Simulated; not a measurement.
Method: PBE, with U_eff = 3.43 eV on Os d (all-electron-ortho-atomic projectors), collinear spin; PAW, plane waves to 420 eV, 5×5×5 Γ-centred mesh, fermi-dirac occupations (width 0.1 eV), atoms fixed.

Computed maps in the lattice plane spanned by b (left to right, 5.93 Å, 18 points from zero) and c (bottom to top, 5.93 Å, 18 points from zero), 60° apart, at height 0.250 along a. The fields are smooth PAW ones with compensation charges, not the true ones near nuclei.

Valence density. Digits on a logarithmic scale: 0 up to 0.03 e/Å³, each further digit a factor of 1.6, 9 from 1.3 e/Å³ up:
```
566654333345665555
678986422357898655
679999632257999865
569999853247999985
457999964335899996
435799974334589986
433567764333457775
433345543333334554
455544332233332233
567775422234443223
578998642346765323
579889864357998643
479857985457999964
458975897446999985
446898897535799996
434689987533579986
433457776533356776
544444555444445665
```

The cell is Ba₂CaOsO₆. Which atoms lie within 0.2 Å of this plane, and where (fractions of b and c)?

Ba at (0.25, 0.25), O at (0.77, 0.77), O at (0.77, 0.23), O at (0.23, 0.77). The whole cell:
```xyz
10
Lattice="0.0000 4.1931 4.1931 4.1931 0.0000 4.1931 4.1931 4.1931 0.0000" Properties=species:S:1:pos:R:3 pbc="T T T"
Os    0.0000    0.0000    0.0000
Ca    4.1931    4.1931    4.1931
Ba    2.0965    2.0965    2.0965
Ba    6.2896    6.2896    6.2896
O     1.9131    4.1931    4.1931
O     6.4731    4.1931    4.1931
O     4.1931    1.9131    4.1931
O     4.1931    6.4731    4.1931
O     4.1931    4.1931    1.9131
O     4.1931    4.1931    6.4731
```

Magnetic state (reached from a saved solution, and it need not be the lowest): Os1 up.

Origin: a known structure type with other elements, at an estimated volume, so it need not be a known compound.

Timing: the run behind this (10 atoms in its input) took 51 s of wall time on 2 threads (processor not recorded). The program was a development build.
